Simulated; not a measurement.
## LaBi in the WC-type structure

Level of theory: DFT, PBE, scalar-relativistic, no spin polarisation; plane waves to 420 eV with PAW datasets, Γ-centred 8×8×8 mesh, 0.05 eV Gaussian smearing; PAW files: the program's generated set soft_2.

```
La Bi
1.0
     4.56686    0.00000    0.00000
    -2.28343    3.95502    0.00000
     0.00000    0.00000    4.19882
La Bi
1 1
Cartesian
  0.0000 0.0000 0.0000
  2.2834 1.3183 2.0994
```

This is a trial structure: such lanthanide and actinide compounds mostly take the rock-salt structure.

The cell is relaxed to zero pressure at this level.

Path: Γ–M–K–Γ–A–L–H–A | L–M | H–K, with Γ = (0.000, 0.000, 0.000), M = (0.500, 0.000, 0.000), K = (0.333, 0.333, 0.000), A = (0.000, 0.000, 0.500), L = (0.500, 0.000, 0.500), H = (0.333, 0.333, 0.500) in reciprocal vectors of the calculation's cell.

Is it a metal or an insulator, and if it has a gap, where are the band edges on this path?

A semimetal or zero-gap crystal: the filled and empty bands only touch or barely overlap.

Levels between -6 and 6 eV from the Fermi level at the path's named points:
| point | below E_F (eV) | above E_F (eV) |
| --- | --- | --- |
| Γ | -0.87 -0.87 -0.19 | 0.46 1.13 1.58 1.58 1.67 1.67 1.75 2.37 2.43 2.96 2.96 4.43 4.43 |
| M | -2.95 -0.56 -0.24 0.00 | 1.50 1.54 1.68 1.68 1.73 1.80 2.03 2.72 3.34 3.35 4.51 5.23 |
| K | -2.49 -1.70 -0.57 | 1.24 1.28 1.40 1.68 1.69 1.80 1.85 2.11 2.33 2.38 2.78 |
| A | -3.48 -0.41 -0.41 | 1.34 1.34 1.41 1.55 1.61 1.61 1.76 1.80 1.80 3.73 3.73 4.00 4.68 |
| L | -2.42 -1.81 -1.39 | 1.09 1.55 1.55 1.70 1.71 1.72 1.80 1.85 3.35 3.52 4.08 5.33 |
| H | -2.64 -2.20 -0.46 | 1.10 1.45 1.60 1.61 1.70 1.70 1.76 1.87 3.15 3.47 4.91 5.26 5.42 |

Formal charges La³⁺, Bi³⁻ balance and leave closed shells on every ion, yet the run finds no gap: the anions' valence bands overlap the cations' empty bands. Semilocal functionals make gaps too small, by up to about 1 eV in such compounds, so the real crystal may have a narrow gap or be a semimetal.

Scalar-relativistic only: spin–orbit splittings of the heavy atoms' levels are missing.

Timing: the PBE single point behind this (2 atoms in its input) took 25 s of wall time on 2 threads of Arm Neoverse V2, with a peak memory of 0.45 GiB. Launch command: `dft run input.yaml --threads 2 --pin off --max-ram 2662MiB --backend cpu --events-out ev --progress --plain --runs-dir out`. The host was shared, so the time is rough. The program was a development build.
